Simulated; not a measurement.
## Co, diamond: geometry optimisation

Computed with DFT, r2SCAN, plane waves (500 eV) with PAW, scalar-relativistic. The PAW files were generated under PBE, with cores re-solved for the functional.

k-point mesh 11×11×11, Fermi-Dirac smearing 0.05 eV, starting moments 1.70, -1.70 μB. Cell and atoms relax.

Starting structure:

```xyz
2
Lattice="0.0000 2.4634 2.4634 2.4634 0.0000 2.4634 2.4634 2.4634 0.0000" Properties=species:S:1:pos:R:3 pbc="T T T"
Co    0.6159    0.6159    0.6159
Co    4.3110    4.3110    4.3110
```

Question: The pressure at the start is 8.3 GPa. By how much does the volume change?

Answer: From 14.95 to 15.95 Å³ per atom, 6.7 %. The final cell has a = 5.035 Å.

Question: How much energy does the relaxation gain?

Answer: 24.3 meV per atom.

Path of the relaxation (the plane waves are chosen anew near the end, which can shift the energy a little):

```
step  E − E(final) (meV/atom)  V (Å³/atom)  P (GPa)  max force (eV/Å)
   0                    24.33       14.949     8.31             0.000
   1                     5.18       15.501     3.31             0.000
   2                     1.15       15.889     0.39             0.000
   3                     1.14       15.944     0.00             0.000
   4                     0.00       15.944     0.05             0.000
   5                     0.01       15.952     0.00             0.000
   6                     0.00       15.952     0.00             0.000
```

Question: Which magnetic state does it end in?

Answer: ferromagnetic, net 1.84 μB per atom; moments -1.92 ×2 μB.

Run time: the r2SCAN relaxation behind this (2 atoms in its input) needed 5.2 min of wall time on one thread of Intel Xeon Platinum 8259CL (Skylake/Cascade Lake). Launch command: `dft run input.yaml --threads 1 --pin off --max-ram 3584MiB --backend cpu --events-out ev --progress --plain --runs-dir out`. The host was shared, and the program was a development build.
